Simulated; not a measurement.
An ordered 8-atom cell of AlIn3N4 on the wurtzite lattice (P3m1) at its r2SCAN geometry, run in a PAW code at 3 levels of theory. These are computed values for a spin-unpolarised cell that may be hypothetical; none is a measurement.

The r2SCAN input:
```yaml
crystal:
  lattice:
    - [3.4296653081, 0.0, 0.0]
    - [-1.7148326541, 2.9701772833, 0.0]
    - [0.0, 0.0, 11.2086392234]
  atoms:
    - { symbol: Al, position: [0.3333333333, 0.6666666667, 0.0028455804] }
    - { symbol: In, position: [0.3333333333, 0.6666666667, 0.4995056014] }
    - { symbol: In, position: [0.6666666667, 0.3333333333, 0.2378813417] }
    - { symbol: In, position: [0.6666666667, 0.3333333333, 0.7616346784] }
    - { symbol: "N", position: [0.3333333333, 0.6666666667, 0.1690809962] }
    - { symbol: "N", position: [0.3333333333, 0.6666666667, 0.6918418968] }
    - { symbol: "N", position: [0.6666666667, 0.3333333333, 0.4301790913] }
    - { symbol: "N", position: [0.6666666667, 0.3333333333, 0.9570308141] }
kpoints:
  mp_grid: { grid: [12, 12, 2] }
  band_path:
    path:
      - [0.0, 0.0, 0.0]
      - [0.5, 0.0, 0.0]
      - [0.3333333333, 0.3333333333, 0.0]
      - [0.0, 0.0, 0.5]
      - [0.5, 0.0, 0.5]
      - [0.3333333333, 0.3333333333, 0.5]
    npoints: 1
hamiltonian:
  xc: r2scan
scf:
  occupations: { method: fixed }
  n_extra_bands: 6
output:
  forces: true
  stress: true
  eigenvalues: true
```

Main results, then, where recorded, the levels near the gap in eV from the Fermi energy (columns number the bands from 0), one row a point of the path (Γ, M, K, A, L, H):
```
Crystal: 8 atoms, lattice volume = 114.179 Å³
Symmetry: 6 space group operations
Space group: P3m1 (ITA 156)
```
```
Basis set: ecut = 500 eV, 2909 PW (Γ)
Bands: 37, of which v1, the nominal top of the filled ones, is band 31 counted from 1 (30 counted from 0)
k-points: 38 of 288 (time reversal used)
Free energy (F): -18918.206818 eV
Fermi energy:    9.043610 eV
--- Forces (eV/Å), atoms counted from 1 ---
  atom   1  Al      0.00000      0.00000      0.00362
  atom   2  In      0.00000      0.00000      0.00231
  atom   3  In      0.00000      0.00000      0.00258
  atom   4  In      0.00000      0.00000      0.00382
  atom   5  N       0.00000      0.00000    -0.00441
  atom   6  N       0.00000      0.00000    -0.00236
  atom   7  N       0.00000      0.00000    -0.00263
  atom   8  N       0.00000      0.00000    -0.00305
--- Stress (GPa, compression-positive) ---
        0.004148       0.000000       0.000000
        0.000000       0.004148       0.000000
        0.000000       0.000000      -0.018847
  P = ⅓ Tr σ = -0.0035 GPa (-0.035 kbar)
```
```tsv
band_27	band_28	band_29	band_30	band_31	band_32	band_33
-0.394	-0.358	0.000	0.000	0.586	3.093	3.407
-1.809	-1.645	-1.548	-0.904	3.809	3.946	4.882
-2.643	-2.300	-1.660	-1.207	4.941	5.554	5.736
-0.294	-0.294	-0.037	-0.037	1.606	2.155	3.828
-1.851	-1.389	-1.256	-1.075	3.511	4.036	4.781
-2.222	-2.141	-2.071	-1.636	5.382	5.630	5.732
```

r2SCAN gives a direct gap of 0.59 eV at Γ.

HSE06. Against the first input these blocks differ (the band path and keys that only write files left aside):
```yaml
kpoints:
  mp_grid: { grid: [6, 6, 2] }
hamiltonian:
  xc: hse06
```

```
Basis set: ecut = 420 eV, 2209 PW (Γ)
Bands: 37, of which v1, the nominal top of the filled ones, is band 31 counted from 1 (30 counted from 0)
k-points: 14 of 72 (time reversal used)
Exchange kernel: α = 0.2500, screened, ω = 0.2079 Å⁻¹, Wigner–Seitz truncation, v(0) = 1045.6864 eV·Å³, q-mesh 6×6×2
hybrid outer 1: dexx = +2.916e-2 eV, tail = 4.84e-5 eV
hybrid outer 2: dexx = +6.346e-7 eV, tail = 9.35e-9 eV, Δε = 4.05e-3 eV, ΔF = 4.13e-3 eV/Å
Free energy (F): -18880.207415 eV
Fermi energy:    8.522311 eV
--- Forces (eV/Å), atoms counted from 1 ---
  atom   1  Al      0.00000      0.00000      0.05020
  atom   2  In      0.00000      0.00000    -0.04209
  atom   3  In      0.00000      0.00000    -0.07630
  atom   4  In      0.00000      0.00000    -0.01602
  atom   5  N       0.00000      0.00000      0.13010
  atom   6  N       0.00000      0.00000      0.04804
  atom   7  N       0.00000      0.00000      0.03901
  atom   8  N       0.00000      0.00000    -0.13296
--- Stress (GPa, compression-positive) ---
       -1.077719       0.000000       0.000000
        0.000000      -1.077719       0.000000
        0.000000       0.000000      -1.558581
  P = ⅓ Tr σ = -1.2380 GPa (-12.380 kbar)
```
```tsv
band_27	band_28	band_29	band_30	band_31	band_32	band_33
-0.422	-0.350	0.000	0.000	1.259	3.866	4.145
-1.922	-1.749	-1.615	-0.964	4.491	4.642	5.568
-2.787	-2.453	-1.749	-1.255	5.597	6.281	6.543
-0.309	-0.309	-0.042	-0.042	2.259	2.837	4.568
-1.953	-1.449	-1.330	-1.150	4.201	4.730	5.448
-2.370	-2.247	-2.176	-1.711	6.074	6.315	6.486
```

With HSE06 the gap is 1.26 eV and direct, at Γ. The mean pressure at these positions is -1.2 GPa, compression counted positive. (The program warns that its thresholds are loose for a hybrid's stress.)

PBE0. Against the first input these blocks differ (the band path and keys that only write files left aside):
```yaml
kpoints:
  mp_grid: { grid: [6, 6, 2] }
hamiltonian:
  xc: pbe0
```

```
Basis set: ecut = 420 eV, 2209 PW (Γ)
Bands: 37, of which v1, the nominal top of the filled ones, is band 31 counted from 1 (30 counted from 0)
k-points: 14 of 72 (time reversal used)
Exchange kernel: α = 0.2500, full range, Wigner–Seitz truncation, v(0) = 13992.1257 eV·Å³, q-mesh 6×6×2
hybrid outer 1: dexx = +4.115e-2 eV, tail = 7.23e-5 eV
hybrid outer 2: dexx = +1.185e-6 eV, tail = 1.52e-8 eV, Δε = 4.46e-3 eV, ΔF = 7.99e-3 eV/Å
Free energy (F): -18878.542421 eV
Fermi energy:    8.159325 eV
--- Forces (eV/Å), atoms counted from 1 ---
  atom   1  Al      0.00000      0.00000      0.06042
  atom   2  In      0.00000      0.00000    -0.04407
  atom   3  In      0.00000      0.00000    -0.07508
  atom   4  In      0.00000      0.00000    -0.01840
  atom   5  N       0.00000      0.00000      0.12940
  atom   6  N       0.00000      0.00000      0.04930
  atom   7  N       0.00000      0.00000      0.04131
  atom   8  N       0.00000      0.00000    -0.14286
--- Stress (GPa, compression-positive) ---
       -1.201720       0.000000       0.000000
        0.000000      -1.201720       0.000000
        0.000000       0.000000      -1.704878
  P = ⅓ Tr σ = -1.3694 GPa (-13.694 kbar)
```
```tsv
band_27	band_28	band_29	band_30	band_31	band_32	band_33
-0.436	-0.344	0.000	0.000	1.903	4.582	4.856
-1.948	-1.774	-1.636	-0.982	5.203	5.350	6.288
-2.825	-2.490	-1.772	-1.272	6.301	7.011	7.272
-0.317	-0.317	-0.047	-0.047	2.930	3.521	5.280
-1.981	-1.471	-1.352	-1.170	4.909	5.438	6.166
-2.403	-2.276	-2.205	-1.738	6.786	7.032	7.222
```

The PBE0 gap is direct at Γ: 1.90 eV. The mean pressure at these positions is -1.4 GPa, compression counted positive. The stress of a hybrid is loosely converged here.

The hybrids run on coarser meshes, which limits their stresses and small splittings of levels.

Totals of different functionals can't be compared.

Spin-orbit coupling is left out, which matters wherever the heavy atoms make up the band edges.

The meshes of the hybrids are coarse, so their gaps aren't converged to the digits shown.

Wall times with 8 atoms in the input: PBE band structure, 12 s on 2 threads; r2SCAN single point, 17 s on 2 threads; PBE0 single point, 48 s on one NVIDIA H100 GPU, with 2 threads; PBE relaxation, 51 s on 2 threads; r2SCAN relaxation, 68 s on 2 threads; HSE06 single point, 1.7 min on one NVIDIA H100 GPU, with 2 threads. They ran on 2 threads of AMD EPYC 7R13 (Zen 3), plus one NVIDIA H100 GPU for 2 of the runs. The times give a sense of scale, and aren't a controlled comparison. The hosts were shared, and the program was a development build.
